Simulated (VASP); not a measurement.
# Be₂₆Te₂₇: charge states: vacancy of Be

Be₂₆Te₂₇, defect, 53 atoms in the cell. PBE, charged point defect in a supercell; PAW potentials Be, Te (PBE set).

Defect: vacancy of Be; Charges run (e): (0 -1 -2); Atoms relaxed: yes.

## Input

INCAR.step1:
```
ALGO = Normal ; EDIFF = 1E-7
EDIFFG = -0.005 ; ENCUT = 380
IBRION = 2 ; ISIF = 3
ISMEAR = 0 ; KPAR = 4
LASPH = True ; LCHARG = False
LREAL = False ; LWAVE = False
NELM = 100 ; NSW = 30
PREC = Accurate ; SIGMA = 0.05
```

INCAR.step2:
```
ALGO = Normal ; EDIFF = 1E-8
ENCUT = 350 ; IBRION = 8
ISMEAR = 0 ; KPAR = 4
LASPH = True ; LCHARG = False
LEPSILON = True ; LREAL = False
LWAVE = False ; NELM = 100
PREC = Accurate ; SIGMA = 0.05
```

INCAR.step3:
```
ALGO = Normal ; EDIFF = 1E-6
EDIFFG = -0.01 ; ENCUT = 380
IBRION = 2 ; ISIF = 3
ISMEAR = 1 ; KPAR = 4
LASPH = True ; LCHARG = False
LREAL = False ; LWAVE = False
NELM = 100 ; NSW = 25
PREC = Accurate ; SIGMA = 0.15
```

INCAR.step4, as INCAR.step3 but for:
```
- EDIFFG = -0.01
- ENCUT = 380
- IBRION = 2
- ISIF = 3
- NSW = 25
+ ENCUT = 320
```

INCAR.step5:
```
ALGO = Normal ; EDIFF = 1E-6
EDIFFG = -0.01 ; ENCUT = 270
IBRION = 2 ; ISIF = 3
ISMEAR = 0 ; KPAR = 4
LASPH = True ; LCHARG = False
LREAL = False ; LWAVE = False
NELM = 100 ; NSW = 25
PREC = Accurate ; SIGMA = 0.05
```

INCAR.step6, as INCAR.step5 but for:
```
- EDIFFG = -0.01
- ENCUT = 270
- IBRION = 2
- ISIF = 3
- NSW = 25
+ ENCUT = 320
```

INCAR.step7, as INCAR.step6 but for:
```
- KPAR = 4
- LREAL = False
+ ISYM = 2
+ KPAR = 2
+ LREAL = Auto
+ NCORE = 4
```

INCAR.step8, as INCAR.step7 but for:
```
- ISYM = 2
+ EDIFFG = -0.04
+ IBRION = 2
+ ISPIN = 2
+ ISYM = 0
+ MAGMOM = 0.5 0 0.5 0 0 0 0.5 0 0 0 0 0 0 0 0 0 0 0 0.5 0 0 0 0 0 0 0 0 0 0 0 0 0 0 0 0 0 0 0 0 0 0 0 0 0 0 0 0 0 0 0 0 0 0
+ NELMIN = 5
+ NSW = 60
+ POTIM = 0.3
```

INCAR.step9, as INCAR.step8 but for:
```
- MAGMOM = 0.5 0 0.5 0 0 0 0.5 0 0 0 0 0 0 0 0 0 0 0 0.5 0 0 0 0 0 0 0 0 0 0 0 0 0 0 0 0 0 0 0 0 0 0 0 0 0 0 0 0 0 0 0 0 0 0
+ NELECT = 215.0
+ NUPDOWN = 1
```

INCAR.step10, as INCAR.step9 but for:
```
- NELECT = 215.0
- NUPDOWN = 1
+ MAGMOM = 0.5 0 0.5 0 0 0 0.5 0 0 0 0 0 0 0 0 0 0 0 0.5 0 0 0 0 0 0 0 0 0 0 0 0 0 0 0 0 0 0 0 0 0 0 0 0 0 0 0 0 0 0 0 0 0 0
+ NELECT = 216.0
```

KPOINTS.step1:
```
k-points
0
Gamma
  7 7 7
```

KPOINTS.step2:
```
k-points
0
Monkhorst-Pack
  8 8 8
```

KPOINTS.step3:
```
k-points
0
Gamma
  16 16 9
```

KPOINTS.step5:
```
k-points
0
Gamma
  6 6 4
```

KPOINTS.step7:
```
k-points
0
Gamma
  2 2 2
```

POSCAR.step1:
```
BeTe
1.0
    0.0000000000      2.7700000000      2.7700000000
    2.7700000000      0.0000000000      2.7700000000
    2.7700000000      2.7700000000      0.0000000000
Te Be
1 1
Direct
    0.2500000000      0.2500000000      0.2500000000
    0.0000000000      0.0000000000      0.0000000000
```

POSCAR.step2:
```
BeTe
1.0
    0.0000000000      2.8340057583      2.8340057583
    2.8340057583      0.0000000000      2.8340057583
    2.8340057583      2.8340057583      0.0000000000
Te Be
1 1
Direct
    0.2500000000      0.2500000000      0.2500000000
    0.0000000000      0.0000000000      0.0000000000
```

POSCAR.step3:
```
Be
1.0
    2.2853000000      0.0000000000      0.0000000000
   -1.1426500000      1.9791278600      0.0000000000
    0.0000000000      0.0000000000      3.5842000000
Be
2
Direct
    0.6666666700      0.3333333300      0.7500000000
    0.3333333300      0.6666666700      0.2500000000
```

POSCAR.step4:
```
Be
1.0
    2.2666260281      0.0000000000      0.0000000000
   -1.1333130141      1.9629557259      0.0000000000
    0.0000000000      0.0000000000      3.5581166748
Be
2
Direct
    0.6666666700      0.3333333300      0.7500000000
    0.3333333300      0.6666666700      0.2500000000
```

POSCAR.step5:
```
Te
1.0
    4.4540000000      0.0000000000      0.0000000000
   -2.2270000000      3.8572771500      0.0000000000
    0.0000000000      0.0000000000      5.9240000000
Te
3
Direct
    0.7310000000      0.7310000000      0.0000000000
    0.0000000000      0.2690000000      0.6666666700
    0.2690000000      0.0000000000      0.3333333300
```

POSCAR.step6:
```
Te
1.0
    4.5251830933      0.0000000000      0.0000000000
   -2.2625915466      3.9189235172      0.0000000000
    0.0000000000      0.0000000000      5.9476428981
Te
3
Direct
    0.7321183710      0.7321183710      0.0000000000
    0.0000000000      0.2678816290      0.6666666700
    0.2678816290      0.0000000000      0.3333333300
```

POSCAR.step7:
```
BeTe
1.0
    0.0000000000      8.5020172748      8.5020172748
    8.5020172748      0.0000000000      8.5020172748
    8.5020172748      8.5020172748      0.0000000000
Te Be
27 27
Direct
    0.0833333330      0.0833333330      0.0833333330
    0.0833333330      0.0833333330      0.4166666670
    0.0833333330      0.0833333330      0.7500000000
    0.0833333330      0.4166666670      0.0833333330
    0.0833333330      0.4166666670      0.4166666670
    0.0833333330      0.4166666670      0.7500000000
    0.0833333330      0.7500000000      0.0833333330
    0.0833333330      0.7500000000      0.4166666670
    0.0833333330      0.7500000000      0.7500000000
    0.4166666670      0.0833333330      0.0833333330
    0.4166666670      0.0833333330      0.4166666670
    0.4166666670      0.0833333330      0.7500000000
    0.4166666670      0.4166666670      0.0833333330
    0.4166666670      0.4166666670      0.4166666670
    0.4166666670      0.4166666670      0.7500000000
    0.4166666670      0.7500000000      0.0833333330
    0.4166666670      0.7500000000      0.4166666670
    0.4166666670      0.7500000000      0.7500000000
    0.7500000000      0.0833333330      0.0833333330
    0.7500000000      0.0833333330      0.4166666670
    0.7500000000      0.0833333330      0.7500000000
    0.7500000000      0.4166666670      0.0833333330
    0.7500000000      0.4166666670      0.4166666670
    0.7500000000      0.4166666670      0.7500000000
    0.7500000000      0.7500000000      0.0833333330
    0.7500000000      0.7500000000      0.4166666670
    0.7500000000      0.7500000000      0.7500000000
    0.0000000000      0.0000000000      0.0000000000
    0.0000000000      0.0000000000      0.3333333330
    0.0000000000      0.0000000000      0.6666666670
    0.0000000000      0.3333333330      0.0000000000
    0.0000000000      0.3333333330      0.3333333330
    0.0000000000      0.3333333330      0.6666666670
    0.0000000000      0.6666666670      0.0000000000
    0.0000000000      0.6666666670      0.3333333330
    0.0000000000      0.6666666670      0.6666666670
    0.3333333330      0.0000000000      0.0000000000
    0.3333333330      0.0000000000      0.3333333330
    0.3333333330      0.0000000000      0.6666666670
    0.3333333330      0.3333333330      0.0000000000
    0.3333333330      0.3333333330      0.3333333330
    0.3333333330      0.3333333330      0.6666666670
    0.3333333330      0.6666666670      0.0000000000
    0.3333333330      0.6666666670      0.3333333330
    0.3333333330      0.6666666670      0.6666666670
    0.6666666670      0.0000000000      0.0000000000
    0.6666666670      0.0000000000      0.3333333330
    0.6666666670      0.0000000000      0.6666666670
    0.6666666670      0.3333333330      0.0000000000
    0.6666666670      0.3333333330      0.3333333330
    0.6666666670      0.3333333330      0.6666666670
    0.6666666670      0.6666666670      0.0000000000
    0.6666666670      0.6666666670      0.3333333330
    0.6666666670      0.6666666670      0.6666666670
```

POSCAR.step8:
```
Be26Te27
1.0
    0.0000000000      8.5020172748      8.5020172748
    8.5020172748      0.0000000000      8.5020172748
    8.5020172748      8.5020172748      0.0000000000
Te Be
27 26
Direct
    0.0842331200      0.0854445970      0.0818101650
    0.0833333330      0.0833333330      0.4166666670
    0.0826805470      0.0856915970      0.7481357370
    0.0833333330      0.4166666670      0.0833333330
    0.0833333330      0.4166666670      0.4166666670
    0.0833333330      0.4166666670      0.7500000000
    0.0808398070      0.7491884280      0.0902846250
    0.0833333330      0.7500000000      0.4166666670
    0.0833333330      0.7500000000      0.7500000000
    0.4166666670      0.0833333330      0.0833333330
    0.4166666670      0.0833333330      0.4166666670
    0.4166666670      0.0833333330      0.7500000000
    0.4166666670      0.4166666670      0.0833333330
    0.4166666670      0.4166666670      0.4166666670
    0.4166666670      0.4166666670      0.7500000000
    0.4166666670      0.7500000000      0.0833333330
    0.4166666670      0.7500000000      0.4166666670
    0.4166666670      0.7500000000      0.7500000000
    0.7516113820      0.0819219040      0.0787932340
    0.7500000000      0.0833333330      0.4166666670
    0.7500000000      0.0833333330      0.7500000000
    0.7500000000      0.4166666670      0.0833333330
    0.7500000000      0.4166666670      0.4166666670
    0.7500000000      0.4166666670      0.7500000000
    0.7500000000      0.7500000000      0.0833333330
    0.7500000000      0.7500000000      0.4166666670
    0.7500000000      0.7500000000      0.7500000000
    0.0000000000      0.0000000000      0.3333333330
    0.0000000000      0.0000000000      0.6666666670
    0.0000000000      0.3333333330      0.0000000000
    0.0000000000      0.3333333330      0.3333333330
    0.0000000000      0.3333333330      0.6666666670
    0.0000000000      0.6666666670      0.0000000000
    0.0000000000      0.6666666670      0.3333333330
    0.0000000000      0.6666666670      0.6666666670
    0.3333333330      0.0000000000      0.0000000000
    0.3333333330      0.0000000000      0.3333333330
    0.3333333330      0.0000000000      0.6666666670
    0.3333333330      0.3333333330      0.0000000000
    0.3333333330      0.3333333330      0.3333333330
    0.3333333330      0.3333333330      0.6666666670
    0.3333333330      0.6666666670      0.0000000000
    0.3333333330      0.6666666670      0.3333333330
    0.3333333330      0.6666666670      0.6666666670
    0.6666666670      0.0000000000      0.0000000000
    0.6666666670      0.0000000000      0.3333333330
    0.6666666670      0.0000000000      0.6666666670
    0.6666666670      0.3333333330      0.0000000000
    0.6666666670      0.3333333330      0.3333333330
    0.6666666670      0.3333333330      0.6666666670
    0.6666666670      0.6666666670      0.0000000000
    0.6666666670      0.6666666670      0.3333333330
    0.6666666670      0.6666666670      0.6666666670
```

POSCAR.step9:
```
Be26Te27
1.0
    0.0000000000      8.5020172748      8.5020172748
    8.5020172748      0.0000000000      8.5020172748
    8.5020172748      8.5020172748      0.0000000000
Te Be
27 26
Direct
    0.0833567420      0.0833588850      0.0828052300
    0.0836085530      0.0836102910      0.4163202010
    0.0830900620      0.0834430800      0.7503641160
    0.0835550970      0.4166784240      0.0835887400
    0.0836473130      0.4163083400      0.4164608380
    0.0831611650      0.4165644640      0.7502548640
    0.0828224340      0.7506747780      0.0839986690
    0.0831275680      0.7503966340      0.4165472580
    0.0831723390      0.7504415190      0.7506917140
    0.4164464580      0.0836519290      0.0835650930
    0.4167646120      0.0835282140      0.4161308500
    0.4164018930      0.0831832370      0.7500397980
    0.4165333590      0.4163777370      0.0835557590
    0.4167628770      0.4166561900      0.4166446020
    0.4166234790      0.4167877330      0.7499383410
    0.4163066270      0.7502430420      0.0832044520
    0.4166265850      0.7499370330      0.4167993720
    0.4156856170      0.7504677980      0.7506871730
    0.7511396740      0.0828685420      0.0822682830
    0.7503946310      0.0831898360      0.4157429670
    0.7502330900      0.0831554000      0.7499696280
    0.7503238320      0.4160029000      0.0831078950
    0.7499163430      0.4166556170      0.4166277930
    0.7500260060      0.4165390770      0.7502266470
    0.7502253300      0.7501359550      0.0831583790
    0.7500072150      0.7503694990      0.4164830740
    0.7499540170      0.7500245560      0.7500205780
    0.0009230900      0.0010020010      0.3302541410
    0.0008515330      0.0009819670      0.6676964080
    0.0009287690      0.3306575390      0.0008178040
    0.0000183710      0.3333046920      0.3333150900
    0.0007293340      0.3307032720      0.6677688040
    0.0008032850      0.6680291250      0.0012657600
    0.0006108400      0.6676761370      0.3311316720
    0.0002997760      0.6667393130      0.6668365190
    0.3305998810      0.0009208340      0.0007841370
    0.3333455460      0.0000815490      0.3332864760
    0.3304676050      0.0010401070      0.6675511430
    0.3332942690      0.3333957380      0.0000863130
    0.3334613780      0.3332077150      0.3332486960
    0.3330162950      0.3330440540      0.6669580130
    0.3301458940      0.6677964550      0.0012824660
    0.3330014550      0.6670195530      0.3330593750
    0.3329014830      0.6670692270      0.6671304400
    0.6678169170      0.0007902550      0.0006627450
    0.6680766360      0.0009336460      0.3297962580
    0.6665826920      0.0003377570      0.6661416010
    0.6679352010      0.3301060990      0.0007639230
    0.6670494980      0.3329432330      0.3329099210
    0.6669632690      0.3330568020      0.6669059330
    0.6665306550      0.6664284370      0.0003409660
    0.6669442440      0.6669755720      0.3330495870
    0.6661540230      0.6667547370      0.6667772580
```

Commands (each step's output is kept before the next begins):
```
cat potpaw_PBE.64/Te/POTCAR potpaw_PBE.64/Be/POTCAR > POTCAR
cp INCAR.step1 INCAR
cp KPOINTS.step1 KPOINTS
cp POSCAR.step1 POSCAR
mpirun -np 8 vasp_std > vasp.out
rm WAVECAR CHG
cp INCAR.step2 INCAR
cp KPOINTS.step2 KPOINTS
cp POSCAR.step2 POSCAR
mpirun -np 8 vasp_std > vasp.out
cat potpaw_PBE.64/Be/POTCAR > POTCAR
rm WAVECAR CHG
cp INCAR.step3 INCAR
cp KPOINTS.step3 KPOINTS
cp POSCAR.step3 POSCAR
mpirun -np 8 vasp_std > vasp.out
rm WAVECAR CHG
cp INCAR.step4 INCAR
cp POSCAR.step4 POSCAR
mpirun -np 8 vasp_std > vasp.out
cat potpaw_PBE.64/Te/POTCAR > POTCAR
rm WAVECAR CHG
cp INCAR.step5 INCAR
cp KPOINTS.step5 KPOINTS
cp POSCAR.step5 POSCAR
mpirun -np 8 vasp_std > vasp.out
rm WAVECAR CHG
cp INCAR.step6 INCAR
cp POSCAR.step6 POSCAR
mpirun -np 8 vasp_std > vasp.out
cat potpaw_PBE.64/Te/POTCAR potpaw_PBE.64/Be/POTCAR > POTCAR
rm WAVECAR CHG
cp INCAR.step7 INCAR
cp KPOINTS.step7 KPOINTS
cp POSCAR.step7 POSCAR
mpirun -np 8 vasp_std > vasp.out
rm WAVECAR CHG
cp INCAR.step8 INCAR
cp POSCAR.step8 POSCAR
mpirun -np 8 vasp_std > vasp.out
rm WAVECAR CHG
cp INCAR.step9 INCAR
cp POSCAR.step9 POSCAR
mpirun -np 8 vasp_std > vasp.out
rm WAVECAR CHG
cp INCAR.step10 INCAR
mpirun -np 8 vasp_std > vasp.out
```

## Result

- Host's gap on the mesh run (eV): 2.07
- Host's energy of formation (eV/atom): -0.354

Formation energy at the valence top, Te-rich:

| Charge | Uncorrected (eV) | Point-charge term (eV) | Alignment term (eV) | Corrected (eV) | Carrier in a band |
|---|---|---|---|---|---|
| 0 | 1.27 | 0.00 | 0.00 | 1.27 | hole |
| -1 | 1.28 | 0.23 | 0.11 | 1.61 | none |
| -2 | 1.42 | 0.91 | 0.10 | 2.43 | none |

Transition levels (eV over the valence top):

| From | To | Level | Uncorrected |
|---|---|---|---|
| 0 | -1 | 0.35 | 0.01 |
| -1 | -2 | 0.82 | 0.14 |

Supercell on the primitive cell's vectors: (3 0 0), (0 3 0), (0 0 3).

Limits: PBE's gap of the host is below the measured one, so levels near the band edges can shift or sink into the bands; one value given alone is for the Te-rich limit; a level within 0.4 eV of a band edge (0.35 eV under PBE) can belong to a shallow state that reaches beyond this cell, and then its depth isn't real; in charge 0 the highest filled or the lowest empty level touches a band edge of the host, so the charge may be shallow there, or its level may have sunk into the band, and the corrections, made for a charge bound to the defect, may not hold.

VASP 6.6.1 took 2798 s on 8 cores (Intel Xeon 6975P-C (Granite Rapids)), a shared host.
